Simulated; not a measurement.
Level of theory: DFT PBE, scalar-relativistic, plane waves, PAW. Settings: cutoff 420 eV, Γ-centred meshes spaced at most about 0.3 Å⁻¹, and about 0.25 Å⁻¹ or finer for metals (2π included), Gaussian smearing. No spin polarisation.

These are static total energies at zero pressure.

Two forms of PPb₂ were relaxed alike.

A.

```
P Pb
1.0
     4.51151    0.00000    0.00000
     0.00000    4.51151    0.00000
     0.00000    0.00000    8.16287
P Pb
2 4
Direct
  0.00000 0.50000 0.71544
  0.50000 0.00000 0.28456
  0.00000 0.00000 0.00000
  0.50000 0.50000 0.00000
  0.00000 0.50000 0.36459
  0.50000 0.00000 0.63541
```

B.

```
P Pb
1.0
     0.00000    3.56247    3.56247
     3.56247    0.00000    3.56247
     3.56247    3.56247    0.00000
P Pb
1 2
Direct
  0.00000 0.00000 0.00000
  0.25000 0.25000 0.25000
  0.75000 0.75000 0.75000
```

Question: Which would you expect to be lower, and how large is the difference?

Answer: A is lower, by 31 meV/atom. A has space group P4/nmm (No. 129), 27.7 Å³/atom and no gap on its mesh; B has the fluorite type, space group Fm-3m (No. 225), 30.1 Å³/atom and no gap. Counting P atoms around Pb (those within 1.25 times the shortest such distance or 1.15 times the sum of covalent radii, 1.27 where that leaves under three; the shortest distance is added where it exceeds 1.18 times the sum of covalent radii; a slash parts the counts of unlike sites), A has Pb 4 from 3.2 Å/1+4 and B has Pb 4 from 3.1 Å. The denser one is the lower, and pressure would at first widen the difference. Even the lower one lies +0.20 eV/atom against the reference forms of the elements (uncorrected), so neither is stable at this level. In A, P is surrounded by 1 Pb at 2.86 Å and 8 Pb at 3.24–3.26 Å; around Pb on a site of symmetry -4m2 lie 4 Pb at 3.19 Å, 4 P at 3.24 Å and 4 Pb at 3.73 Å; around Pb on a site of symmetry 4mm lie 1 P at 2.86 Å, 4 P at 3.26 Å and 8 Pb at 3.73–3.88 Å. In B, P has 8 Pb at 3.09 Å; Pb has 4 P at 3.09 Å and 6 Pb at 3.56 Å. Both come from invented guesses. Shaken at random and relaxed again, A falls into a cell with space group Pmn2_1 (No. 31), 105 meV/atom lower and the lowest form computed, so it is a saddle point or a shallow minimum.

These runs have no spin–orbit coupling, which can matter for Pb. In Fm-3m an odd number of electrons in the primitive cell allows no gap without spin; a larger cell or a magnetic state could open one. Cells without such a test can be saddle points. Some candidate types were left out of the draw beforehand, so a known form may be missing.
